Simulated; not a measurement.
## 5 guesses for Si6Ru and where they end

Level of theory: DFT PBE, scalar-relativistic, plane waves, PAW. All cells share a 420 eV cutoff and Γ-centred k meshes spaced about 0.3 Å⁻¹ or finer (0.25 for metals, 2π included). No spin polarisation in the final relaxations.

Each guess was relaxed in cell and atoms at zero pressure, within the symmetry of its start. Temperature and zero-point effects are left out. Coordination counts Si atoms around Ru (those within 1.25 times the shortest such distance or 1.15 times the sum of covalent radii; a plus sign parts nearer from farther groups).

| guess | made from | start group | V start (Å³/atom) | end group | V end (Å³/atom) | coordination at the end | gap on mesh (eV) | E over the lowest end (meV/atom) |
| --- | --- | --- | --- | --- | --- | --- | --- | --- |
| 1 | random cell | P4/mmm | 18.5 | P4/mmm | 16.0 | Ru 8 | 0 | 64 |
| 2 | random cell | P-62m | 16.9 | P-62m | 15.8 | Ru 6 | 0 | 134 |
| 3 | random cell | P2/m | 16.5 | Cmmm | 17.4 | Ru 8 | 0 | 0 |
| 4 | a cell proposed by chemical analogy | P-3m1 | 18.3 | P-3m1 | 19.4 | Ru 6 | 0 | 134 |
| 5 | random cell | Fmm2 | 17.1 | ? | ? | ? | ? | ? |

Guess 5 as it starts:

```yaml
crystal:
  lattice:
    - [0.00000, 3.84872, 4.06977]
    - [3.83135, 0.00000, 4.06977]
    - [3.83135, 3.84872, 0.00000]
  atoms:
    - { symbol: Si, position: [0.43702, 0.89051, 0.88523] }
    - { symbol: Si, position: [0.89051, 0.43702, 0.78724] }
    - { symbol: Si, position: [0.11477, 0.21276, 0.56298] }
    - { symbol: Si, position: [0.21276, 0.11477, 0.10949] }
    - { symbol: Si, position: [0.76066, 0.41018, 0.23934] }
    - { symbol: Si, position: [0.41018, 0.76066, 0.58982] }
    - { symbol: Ru, position: [0.83664, 0.83664, 0.16336] }
```

Question: Fill in the missing row: what does this guess relax into, and where does it rank?

Answer: It ends in space group Fmm2 (No. 42), with a = 7.254 Å, b = 10.460 Å, c = 5.491 Å, 14.9 Å³/atom and no gap. It lies 116 meV/atom over the lowest end, above guess 1 and below guess 4. Counting Si atoms around Ru, this end has Ru 6+4 and the lowest (guess 3) has Ru 8. This end holds Si–Si nets (shortest 2.43 Å); the lowest (guess 3) holds Si–Si bonds in all directions (shortest 2.42 Å).

```xyz
7
Lattice="0.0000 5.2299 2.7457 3.6272 0.0000 2.7457 3.6272 5.2299 0.0000" Properties=species:S:1:pos:R:3 pbc="T T T"
Si    2.2991    1.3196    1.7899
Si    1.3281    3.9104    1.7899
Si    4.9552    6.5495    4.5355
Si    5.9263    9.1403    4.5355
Si    3.6272    6.9445    2.4848
Si    3.6272    3.5154    2.4848
Ru    3.6272    5.2299    0.7067
```

The zero of energy is the elements' standard structures at the same level; no fitted shifts are applied.

Question: Is the lowest end bound against the elements?

Answer: Too close to call: its formation energy is +0.02 eV/atom. The formation energy is too near zero to say whether this cell lies below the elements.

For metals, differences of a few meV/atom aren't resolved. With atoms moved at random, P4/mmm (by 87 meV/atom) fell into a lower structure. Without a clear test, and held by symmetry: Cmmm, Fmm2, P-3m1 and P-62m. A lower structure may well exist outside this small set. Some candidate types were left out of the draw beforehand, so a known form may be missing.

The two structures with eight Si around Ru lie lowest, and the two with six share the highest energy. Density doesn't set the order: the most compact cell, Fmm2, is well above the more open Cmmm. This suggests that energy is gained when Ru d states mix with many Si neighbours while the silicon keeps a connected covalent framework. The shortest Si–Si contacts, 2.42 and 2.43 Å, are too alike to explain the gap between Cmmm and Fmm2.

Cmmm is nevertheless not the lowest structure reached. P4/mmm drops by 87 meV/atom once its atoms are displaced, more than the 64 meV/atom that separated it from Cmmm, so the distorted product lies below every row of the table.

The near-zero formation energy probably reflects Ru–Si bonding that barely repays the disruption of silicon's tetrahedral network. Even a slightly negative value wouldn't establish stability, since the real competitor is a mixture of silicon and the strongly bound silicide Ru2Si3.

Run times: 10 of the runs behind this (PBE cell relaxation; inputs of 7 atoms) took 13 s to 3.7 min of wall time each (median 63 s), on one thread of AMD EPYC 7R43 (Zen 3). Launch command: `dft run input.yaml --threads 1 --pin off --max-ram 2560MiB --backend cpu --events-out ev --progress --plain --runs-dir out`. The hosts were shared, and the program was a development build.
